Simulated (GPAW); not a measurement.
TiSe:

```
CELL_PARAMETERS angstrom
3.20359 0.00000 0.00000
0.00000 3.20359 0.00000
0.00000 0.00000 3.20359
ATOMIC_POSITIONS crystal
Ti 0.00000 0.00000 0.00000
Se 0.50000 0.50000 0.50000
```

The cell was built by a generator and needn't be a form met in nature.

* Program: GPAW 26.7.0
* Task: relaxation of cell and atoms
* Functional: BLYP
* Potentials or basis: PAW data sets generated in the run's folder for this functional
* Cutoff: 600 eV
* Basis: pw
* k mesh: 7 × 7 × 7
* Occupations: fermi-dirac, width 0.05 eV
* Spin: no spin polarisation

At the start: pressure 7.2 GPa; volume 16.44 Å³/atom.

Q: Where does the relaxation end?

A: Over 4 steps the energy falls by 25.5 meV/atom and the volume is 17.50 Å³/atom (+6.4 %); space group Pm-3m (No. 221, to 0.05 Å).

The path:
| step | energy change (eV) | largest force (eV/Å) | pressure (GPa) | volume (Å³) |
| --- | --- | --- | --- | --- |
| 1 | 0.0000 | 0.0000 | 7.16 | 32.88 |
| 2 | -0.0215 | 0.0000 | 5.18 | 33.40 |
| 3 | -0.0505 | 0.0000 | 0.34 | 34.89 |
| 4 | -0.0510 | 0.0000 | 0.02 | 35.00 |

Final structure:
```yaml
crystal:
  lattice:
    - [3.27098, 0.00000, 0.00000]
    - [0.00000, 3.27098, 0.00000]
    - [0.00000, 0.00000, 3.27098]
  atoms:
    - { symbol: Ti, position: [0.00000, 0.00000, 0.00000] }
    - { symbol: Se, position: [0.50000, 0.50000, 0.50000] }
```

Caveat: the real-space grid changes only in steps as the cell moves.

The BLYP cell relaxation behind this (2 atoms in its input) took 11 s of wall time on one thread of AMD EPYC 9R45 (Zen 5). The host was shared with other jobs, which can slow a run.
